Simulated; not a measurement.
**Single run: IrO2**

The command:

```bash
dft run input.yaml --threads 1 --pin off --max-ram 2560MiB --backend cpu --events-out ev --progress --plain --runs-dir out
```

The input file (plane waves):

```yaml
crystal:
  lattice:
    - [4.66035894, 0.0, 0.0]
    - [0.0, 4.66035894, 0.0]
    - [0.0, 0.0, 3.06349476]
  atoms:
    - { symbol: Ir, position: [0.0, 0.0, 0.0], spin: 0.3 }
    - { symbol: Ir, position: [0.5, 0.5, 0.5], spin: 0.3 }
    - { symbol: O, position: [0.304, 0.304, 0.0] }
    - { symbol: O, position: [0.696, 0.696, 0.0] }
    - { symbol: O, position: [0.804, 0.196, 0.5] }
    - { symbol: O, position: [0.196, 0.804, 0.5] }
kpoints:
  mp_grid: { grid: [4, 4, 6], shift: [0, 0, 0] }
magnetization:
  spin_polarized: true
  spin_orbit: true
scf:
  occupations: { method: fermi_dirac }
  max_iter: 80
hamiltonian:
  pseudopotentials: { kind: nc }
  xc: r2scan
  hubbard:
    projectors: all-electron-ortho-atomic
    sites: [{ species: Ir, l: d, u_eff: 2.1 }]
basis:
  ecutwfc: 500
output:
  forces: true
  stress: true
  eigenvalues: true
```

Origin of the cell: a known structure type with other elements, at an estimated volume, so it need not be a known compound.

Output:

```
Error: 2 input errors — fix all and re-run
  1. inconsistent input (magnetization.spin_orbit, magnetization.noncollinear): true requires noncollinear: true — spin–orbit coupling acts on 2-spinor wavefunctions; set both flags
  2. inconsistent input (magnetization.spin_orbit, hamiltonian.pseudopotentials.kind): true requires a fully-relativistic hamiltonian.pseudopotentials.kind (nc_fr or paw_fr), or kind: all_electron without datasets and paw, which then solves Dirac's equation on LAPW. paw_fr resolves this project's PAW files (source: dft) by j as it reads them
```

Task: What went wrong?

Result: It holds spin-orbit coupling on scalar files: `magnetization` typed as { spin_polarized: true, spin_orbit: true }; `hamiltonian.pseudopotentials` typed as { kind: nc }. The input was rejected before any iteration.

Time and hardware: the run behind this (6 atoms in its input) lasted 0.02 s of wall time on one thread (processor not recorded). The program was a development build.
